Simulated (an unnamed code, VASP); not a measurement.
**Two plane-wave programs on Fe**

Contents of INCAR:

```
SYSTEM = Fe
ALGO     = Normal         ! electronic algorithm
EDIFF    = 1E-6           ! SCF threshold, eV
ENCUT    = 520            ! plane-wave cutoff, eV
GGA      = PE             ! functional
ISIF     = 2              ! what is computed and relaxed
ISMEAR   = 1              ! smearing method
LASPH    = .True.         ! aspherical terms in the spheres
LCHARG   = .False.        ! write CHGCAR
LREAL    = .False.        ! projectors in reciprocal space
LWAVE    = .False.        ! write WAVECAR
NBANDS   = 10             ! bands
NELM     = 80             ! most SCF steps
PREC     = Accurate       ! precision mode
SIGMA    = 0.6            ! smearing width, eV
```

KPOINTS

```
k-points
0
Gamma
  16 16 16
  0 0 0
```

The input POSCAR:

```
Fe
1.0
   -1.3807996972      1.3807996972      1.3807996972
    1.3807996972     -1.3807996972      1.3807996972
    1.3807996972      1.3807996972     -1.3807996972
Fe
1
Direct
    0.0000000000      0.0000000000      0.0000000000
```

Input for the unnamed code:

```yaml
crystal:
  lattice:
    - [-1.3807996972, 1.3807996972, 1.3807996972]
    - [1.3807996972, -1.3807996972, 1.3807996972]
    - [1.3807996972, 1.3807996972, -1.3807996972]
  atoms:
    - { symbol: Fe, position: [0.0, 0.0, 0.0] }
hamiltonian:
  xc: pbe
  pseudopotentials:
    kind: paw
    paw:
      Fe: "pseudopotentials/Fe.paw"
basis:
  ecutwfc: 420
  fft_grid_basis: typed
kpoints:
  mp_grid: { grid: [16, 16, 16], shift: [0, 0, 0] }
magnetization:
  spin_polarized: false
scf:
  occupations: { method: methfessel_paxton, width: 0.6 }
  lower_state_search: "off"
output:
  stress: true
```

Alike in both runs: task single point; functional PBE; k mesh 16 × 16 × 16; occupations methfessel-paxton of order 1, width 0.6 eV; no spin polarisation.

|  | VASP | unnamed code |
| --- | --- | --- |
| version | VASP 6.6.1 | unnamed code |
| potentials or method | VASP PAW PBE potentials, release 64 (Fe) | plane waves (420 eV) with PAW, scalar-relativistic |
| plane-wave cutoff (eV) | 520 | 420 |
| valence electrons in the cell | 8 | 16 |

VASP gave:

```
pressure (GPa) : -0.2
```

What did the unnamed code give for the same quantities?

Pressure (GPa): 0.4.

With one functional, cell and mesh, what is left measures potentials, basis and numerics. The two sets of potentials don't hold the same shells in valence.

Caveats: the run has no spin polarisation. Spin polarisation is off, so any magnetic state and its effect on volume and gap are missing.

Time and hardware:

- unnamed code: 2.2 s of wall time on 1 thread of an Intel Xeon Platinum 8259CL (Skylake/Cascade Lake), started by `dft run input.yaml --threads 1 --pin off --max-ram 3584MiB --backend cpu --events-out ev --progress --plain --runs-dir out`.

Each time is that of a single run on a shared host, so it is rough. A time includes anything else that the run computed. The unnamed code was a development build. These times show the scale of the cost.
